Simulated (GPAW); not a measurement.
Crystal: TiTe.

```xyz
2
Lattice="0.0000 3.0501 3.0501 3.0501 0.0000 3.0501 3.0501 3.0501 0.0000" Properties=species:S:1:pos:R:3 pbc="T T T"
Ti    3.0501    3.0501    3.0501
Te    0.0000    0.0000    0.0000
```

The cell comes from a database or a generator and needn't be the stable form of this composition.

```yaml
Program: GPAW 26.7.0
Task: relaxation of cell and atoms
Functional: BLYP
Dispersion: D3(BJ)
Potentials_or_basis: PAW data sets generated in the run's folder for this functional
Cutoff: 600 eV
Basis: pw
k_mesh: 8 × 8 × 8
Occupations: fermi-dirac, width 0.05 eV
Spin: no spin polarisation
```

At the start: pressure -13.6 GPa; volume 28.37 Å³/atom.

Task: Where does the relaxation end?

Result: Over 5 steps the energy falls by 383.2 meV/atom and the volume is 21.29 Å³/atom (-25.0 %); space group Fm-3m (No. 225, to 0.05 Å).

Step by step:
```csv
step,energy change (eV),largest force (eV/Å),pressure (GPa),volume (Å³)
1,0.0000,0.0000,-13.63,56.75
2,-0.2315,0.0000,-12.57,53.89
3,-0.7108,0.0000,6.49,39.92
4,-0.7633,0.0000,-1.69,43.38
5,-0.7664,0.0000,-0.13,42.59
```

Final structure:
```
CELL_PARAMETERS angstrom
0.00000 2.77176 2.77176
2.77176 0.00000 2.77176
2.77176 2.77176 0.00000
ATOMIC_POSITIONS crystal
Ti 0.50000 0.50000 0.50000
Te 0.00000 0.00000 0.00000
```

Caveat: the real-space grid changes only in steps as the cell moves; the volume moved by over 15 % at a fixed basis, so the end points are rough; pairwise dispersion overbinds metals, which lowers pressure and volume.

Cost: the BLYP+D3(BJ) cell relaxation behind this (2 atoms in its input) took 68 s (wall time) on one thread of Intel Xeon Platinum 8488C (Sapphire Rapids). The host was shared with other jobs, which can slow a run.
